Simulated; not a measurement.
Re, omega (AlB2-type): geometry optimisation

Method: DFT, LDA (PW92), plane waves (420 eV) with PAW, scalar-relativistic. (PAW data from PBE, frozen cores regenerated.)

k-point mesh 8×8×12, Fermi-Dirac smearing 0.1 eV, no spin polarisation. Cell and atoms relax.

Starting structure:

```yaml
crystal:
  lattice:
    - [4.36469, 0.00000, 0.00000]
    - [-2.18234, 3.77993, 0.00000]
    - [0.00000, 0.00000, 2.67555]
  atoms:
    - { symbol: Re, position: [0.00000, 0.00000, 0.00000] }
    - { symbol: Re, position: [0.33333, 0.66667, 0.50000] }
    - { symbol: Re, position: [0.66667, 0.33333, 0.50000] }
```

Task: What cell does the relaxation end in?

Result: P6/mmm with a = 4.319 Å, c = 2.704 Å (c/a = 0.626); 14.56 Å³ per atom against 14.71 at the start (-1.1 %).

Task: How much energy does the relaxation gain?

Result: 9.7 meV per atom.

Path of the relaxation (the plane waves are chosen anew near the end, which can shift the energy a little):

```json
{"step": "0", "E − E(final) (meV/atom)": "9.74", "V (Å³/atom)": "14.714", "P (GPa)": "-4.42", "max force (eV/Å)": "0.000"}
{"step": "1", "E − E(final) (meV/atom)": "0.02", "V (Å³/atom)": "14.577", "P (GPa)": "-0.58", "max force (eV/Å)": "0.000"}
{"step": "2", "E − E(final) (meV/atom)": "-0.10", "V (Å³/atom)": "14.555", "P (GPa)": "0.08", "max force (eV/Å)": "0.000"}
{"step": "3", "E − E(final) (meV/atom)": "-0.10", "V (Å³/atom)": "14.558", "P (GPa)": "-0.01", "max force (eV/Å)": "0.000"}
{"step": "4", "E − E(final) (meV/atom)": "0.00", "V (Å³/atom)": "14.558", "P (GPa)": "-0.01", "max force (eV/Å)": "0.000"}
```

Time and hardware: the run behind this (3 atoms in its input) took 15 s on 2 threads of Arm Neoverse V1. The host was shared, so the time is rough. The program was a development build.
